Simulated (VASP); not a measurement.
# VASP inputs for GeSe (strained rocksalt)

INCAR

```
SIGMA = 0.02
ISMEAR = -1
PREC = Accurate
NELM = 120
EDIFF = 1E-7
LCHARG = .FALSE.
LASPH = .TRUE.
IBRION = -1
LWAVE = .FALSE.
GGA = PE
ENCUT = 520
NBANDS = 17
ISIF = 2
NSW = 0
LREAL = .FALSE.
```

KPOINTS

```
KPOINTS created by Atomic Simulation Environment
0
Gamma
8 8 8
0 0 0
```

KPOINTS_OPT

```
special points
8
Reciprocal
0.0000000000 0.0000000000 0.0000000000 1
0.5000000000 0.0000000000 0.5000000000 1
0.6250000000 0.2500000000 0.6250000000 1
0.3750000000 0.3750000000 0.7500000000 1
0.5000000000 0.5000000000 0.5000000000 1
0.5000000000 0.2500000000 0.7500000000 1
-0.0126950000 -0.0123700000 0.4883630000 1
-0.0084640000 0.0061850000 0.4986980000 1
```

POSCAR

```
Ge Se
 1.0000000000000000
     0.0000000000000000    2.8108905653999998    2.8952172824000000
     2.8108905653999998    0.0000000000000000    2.8952172824000000
     2.8108905653999998    2.8108905653999998    0.0000000000000000
 Ge  Se
   1   1
Cartesian
  0.0000000000000000  0.0000000000000000  0.0000000000000000
  2.8108905653999998  2.8108905653999998  2.8952172824000004
```

VASP ran with the recommended PBE PAW datasets (20 valence electrons in the cell).

Predict the results.

gap between bands v and c -0.01 eV (bands overlap: a metal); least direct gap 0.00 eV; pressure -0.3 GPa.

Band v is the last that the valence electrons fill when counted band by band, and c is the next. Levels in eV from the top of v:

```tsv
point	v−1	v	c	c+1
Γ	-2.39	-2.04	3.43	4.20
X	-4.27	-3.89	2.89	4.96
K	-3.46	-2.88	3.41	3.53
L	-1.99	-0.02	0.05	0.60
W	-5.24	-0.90	1.14	5.12
```

Run time: the PBE single point behind this (2 atoms in its input) took 49 s on one MPI rank of Intel Xeon Platinum 8488C. Launch command: `mpirun -np 1 vasp_std`. The host was shared with other jobs.
